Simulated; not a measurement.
The calculation used DFT PBE, scalar-relativistic, plane waves, PAW. Several structures of Sn2TeO2 were relaxed, and the powder pattern of one of them was computed from 10° to 70° in 2θ (λ = 1.5406 Å; lines under 1 % are left out).

Cu Kα1 powder pattern (kinematic, no thermal factors).
```
2θ (°)  relative intensity
 17.09                   1
 17.86                  14
 22.42                  91
 29.35                  69
 30.75                  91
 34.57                   5
 37.25                  50
 38.39                 100
 42.98                   4
 45.77                  20
 48.20                   5
 49.51                   2
 52.90                   4
 52.94                  19
 53.77                   7
 55.30                  22
 55.52                   7
 56.15                  32
 58.19                  29
 58.60                   2
 60.63                   8
 60.89                   8
 64.04                   9
 65.74                  10
 65.81                   2
 68.64                   4
 68.77                  11
```

Question: Which structure gives it?
A. Space group Cmmm (No. 65), orthorhombic, a = 6.081 Å, b = 9.922 Å, c = 3.962 Å. Sn is surrounded by 2 O at 2.45 Å, 1 Sn at 2.90 Å and 3 Te at 3.37–3.51 Å; around Te lie 2 O at 1.98 Å; O on its first site is surrounded by 2 Te at 1.98 Å; 1 more site not described.
B. Space group P4/mbm (No. 127), tetragonal, a = 9.126 Å, c = 3.151 Å. Sn has 2 O at 2.07 Å, 2 Sn at 3.15 Å and 4 Te at 3.73 Å; around Te lie 2 Te at 3.15 Å, 4 O at 3.25 Å and 8 Sn at 3.73 Å; O is surrounded by 2 Sn at 2.07 Å, 2 O at 3.15 Å and 2 Te at 3.25 Å.
C. Space group I4/mmm (No. 139), tetragonal, a = 3.798 Å, c = 12.946 Å. Sn has 4 O at 2.25 Å and 4 Te at 3.37 Å; around Te lie 8 Sn at 3.37 Å, 8 O at 3.75 Å and 4 Te at 3.80 Å; O has 4 Sn at 2.25 Å, 4 O at 2.69 Å and 4 Te at 3.75 Å.

Answer: A. Its strongest line, at 2θ = 38.39°, has d = λ/(2 sin θ) = 2.343 Å and is the (1 3 1) reflection of the conventional Cmmm cell with a = 6.081 Å, b = 9.922 Å, c = 3.962 Å. The others have their strongest lines at 21.8° (B); 31.3° (C).

The cells needn't be stable.
